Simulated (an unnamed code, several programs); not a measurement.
Energy against volume for CuLaS₂ as one 4-atom ordering (R-3m) on the rocksalt lattice, at fixed shape and fractional coordinates, computed by several methods (PBE and r2SCAN, where shown, with plane waves in the unnamed code); the cell shown is that of r2SCAN. With free coordinates or axes held, a curve is too stiff, and on another method's shape its minimum isn't the method's own volume. Space group R-3m (No. 166), trigonal; a = 4.132 Å, c = 17.109 Å in the conventional setting, 21.08 Å³ an atom. Cu is surrounded by 6 S at 2.70 Å; La is surrounded by 6 S at 2.87 Å; S is surrounded by 3 Cu at 2.70 Å and 3 La at 2.87 Å. Spin-unpolarised throughout. Whether this structure exists isn't addressed. Energies count from each curve's lowest point; fits are third-order Birch-Murnaghan.

Space group R-3m:H (No. 166). a = 4.132 Å, b = 4.132 Å, c = 17.109 Å, α = 90.00°, β = 90.00°, γ = 120.00°
```
atom  site  symmetry       x       y       z
  Cu    3a       -3m  0.0000  0.0000  0.0000
  La    3b       -3m  0.3333  0.6667  0.1667
   S    6c        3m  0.0000  0.0000  0.2597
```

r2SCAN, on the shape of its own relaxed cell:
```tsv
V (Å³/atom)	E (meV/atom)
19.816	21.10
20.449	4.99
21.081	0.00
21.714	4.51
22.346	17.13
```
V₀ = 21.08 Å³ an atom and B₀ = 80 GPa.

PBE, on the shape of its own relaxed cell:
```tsv
V (Å³/atom)	E (meV/atom)
19.848	19.93
20.482	4.71
21.115	0.00
21.749	4.25
22.382	16.12
```
V₀ = 21.12 Å³ an atom and B₀ = 75 GPa.

light PBE (260 eV and a coarse mesh), on the shape of the cell shown:
```tsv
V (Å³/atom)	E (meV/atom)
19.395	50.53
20.238	8.22
21.081	0.00
21.924	17.84
22.768	24.71
23.611	46.28
```
The points scatter about the fit by more than 0.3 meV an atom, since at so low a cutoff the number of plane waves jumps with the volume, so no fit is quoted.

Wall time of the runs with 4 atoms in the input, where recorded: PBE single point (11 runs), 0.67 to 2 s each; r2SCAN single point (5 runs), 4.7 to 5.2 s each. They ran on 2 threads of Intel Xeon Platinum 8375C (Ice Lake). Launch command: `dft run input.yaml --threads 2 --pin off --max-ram 2764MiB --backend cpu --events-out ev --progress --plain --runs-dir out`. The times give a sense of scale, and aren't a controlled comparison. The hosts were shared, so the times are rough. The unnamed code was a development build.
